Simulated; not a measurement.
Calculated with an electronic-structure code: CaCd$_{2}$As$_{2}$, relaxation

Input:

```yaml
crystal:
  lattice:
    - [2.17528, 3.767695, 0.0]
    - [-2.17528, 3.767695, 0.0]
    - [0.0, 0.0, 7.365139]
  atoms:
    - { symbol: Cd, position: [0.3333, 0.3334, 0.6318] }
    - { symbol: Cd, position: [0.6667, 0.6666, 0.3682] }
    - { symbol: As, position: [0.3333, 0.3334, 0.2606] }
    - { symbol: As, position: [0.6667, 0.6666, 0.7394] }
    - { symbol: Ca, position: [0.0, 0.0, 0.0] }
  symmetry: { tolerance: 0.0003 }
kpoints:
  mp_grid: { grid: [7, 7, 4], shift: [0, 0, 0] }
magnetization:
  spin_polarized: false
scf:
  occupations: { method: fermi_dirac, width: 0.05 }
  lower_state_search: "off"
hamiltonian:
  pseudopotentials: { kind: paw }
  xc: pbe
basis:
  ecutwfc: 420
  fft_grid_basis: typed
relax:
  max_steps: 40
  cell: { p_target: 5.0 }
output:
  forces: true
  stress: true
  eigenvalues: true
  bader: true
  populations: true
  elf: true
  write_potential: true
  volumetric_format: npy
  dos:
    e_range: [-12, 8]
    de: 0.05
    projected: { site_lists: { As: [As], Ca: [Ca], Cd: [Cd] } }
checkpoint:
  read: saved_state
```

The command:

```bash
dft run input.yaml --threads 2 --pin off --max-ram 3584MiB --backend cpu --events-out ev --progress --plain --runs-dir out
```

Origin of the cell: a known structure type with other elements, at an estimated volume, so it need not be a known compound.

The saved state is a converged single point of the same cell.

Steps («new basis» is an SCF on plane waves selected anew at the same cell):

| step | ΔH (meV/atom) | max force component (eV/Å) | P (GPa) | volume (Å³) | SCF iterations | step was |
| --- | --- | --- | --- | --- | --- | --- |
| 1 | 0.0 | 1.303 | 3.77 | 120.73 | 6 | accepted |
| 2 | -64.0 | 0.123 | 3.58 | 116.71 | 7 | accepted |
| 3 | -70.5 | 0.044 | 5.18 | 113.45 | 7 | accepted |
| 4 | -70.7 | 0.037 | 5.07 | 113.61 | 5 | accepted |
| 5 | -70.8 | 0.012 | 5.05 | 113.63 | 5 | accepted |
| 6 | -70.9 | 0.001 | 5.00 | 113.70 | 5 | accepted |
| 7 | -70.5 | 0.001 | 5.00 | 113.70 | 7 | new basis |

The starting structure.

Space group P-3m1 (No. 164); the run's cell has a = 4.351 Å, b = 4.351 Å, c = 7.365 Å, α = 90.00°, β = 90.00°, γ = 60.00°. Shortest distances: As–Cd 2.63 Å, As–Ca 3.16 Å, Cd–Cd 3.17 Å.

The relaxed structure.

Space group P-3m1 (No. 164); the run's cell has a = 4.342 Å, b = 4.342 Å, c = 6.964 Å, α = 90.00°, β = 90.00°, γ = 60.00°. Shortest distances: As–Cd 2.68 Å, As–Ca 2.97 Å, Cd–Cd 3.13 Å, Ca–Cd 3.57 Å.

```yaml
crystal:
  lattice:
    - [2.17094, 3.76018, 0.00000]
    - [-2.17094, 3.76018, 0.00000]
    - [0.00000, 0.00000, 6.96418]
  atoms:
    - { symbol: Cd, position: [0.33333, 0.33333, 0.63412] }
    - { symbol: Cd, position: [0.66667, 0.66667, 0.36588] }
    - { symbol: As, position: [0.33333, 0.33333, 0.22924] }
    - { symbol: As, position: [0.66667, 0.66667, 0.77076] }
    - { symbol: Ca, position: [0.00000, 0.00000, 0.00000] }
```

- Enthalpy lowered by: 70.5 meV/atom
- Volume change: -5.82 %
- Final pressure: 5.00 GPa
- Relaxation steps listed: 7

Caveats: the relaxation held the start's symmetry, so the end may be a saddle point.

It ran for 44 s on 2 threads of Arm Neoverse V2, on a shared host, peak memory 0.49 GiB, from a saved density.
